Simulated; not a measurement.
Theory: DFT PBE, scalar-relativistic, plane waves, PAW. Settings: cutoff 420 eV, Γ-centred meshes spaced at most about 0.3 Å⁻¹, and about 0.25 Å⁻¹ or finer for metals (2π included), Gaussian smearing. No spin polarisation.

All energies are static (0 K, no zero-point motion).

Compare these two cells of SnBr4Cl, each relaxed at this level.

A. Space group P4mm (No. 99), tetragonal, a = 4.512 Å, c = 12.435 Å. Sn has 1 Br at 2.51 Å and 4 Br at 3.20 Å; around Br on its first site lie 4 Br at 3.22 Å; Br on its second site has 1 Cl at 3.06 Å and 4 Sn at 3.20 Å; Br on its third site has 1 Sn at 2.51 Å; around Cl lie 1 Br at 2.18 Å and 1 Br at 3.06 Å; 1 more site not described.

B. Space group P4/mmm (No. 123), tetragonal, a = 5.498 Å, c = 8.461 Å. Around Sn lie 2 Br at 2.52 Å and 4 Br at 2.75 Å; Br on a site of symmetry mmm has 2 Sn at 2.75 Å; around Br on a site of symmetry 4mm lie 1 Sn at 2.52 Å, 1 Br at 3.43 Å, 4 Br at 3.73 Å and 4 Cl at 4.25 Å; Cl has 8 Br at 4.25 Å (long against covalent radii, as for large ions).

Problem. Which would you expect to be lower, and how large is the difference?

Solution. A is lower, by 29 meV/atom. A has space group P4mm (No. 99), 42.2 Å³/atom and no gap on its mesh; B has space group P4/mmm (No. 123), 42.6 Å³/atom and no gap. Counting Br or Sn atoms around Cl (for each partner element, those within 1.25 times its shortest distance or 1.15 times the sum of covalent radii, where it is the nearest in units of that sum or under 1.3; a plus sign parts groups by distance over the sum of covalent radii; the shortest distance is added where it exceeds 1.18 times the sum of covalent radii), A has Cl 1 and B has Cl 8+8 from 4.2 Å. Both come from invented guesses.

The k mesh leaves some 4 meV/atom of noise in the energy of each metallic cell. No dispersion correction is applied, so the spacing and binding between layers, chains or molecules are poorly described (P4mm, P4/mmm), and this can change margins and order among such cells. In P4mm, P4/mmm an odd number of electrons in the primitive cell allows no gap without spin; a larger cell or a magnetic state could open one. Cells relaxed within their symmetry can be saddle points.
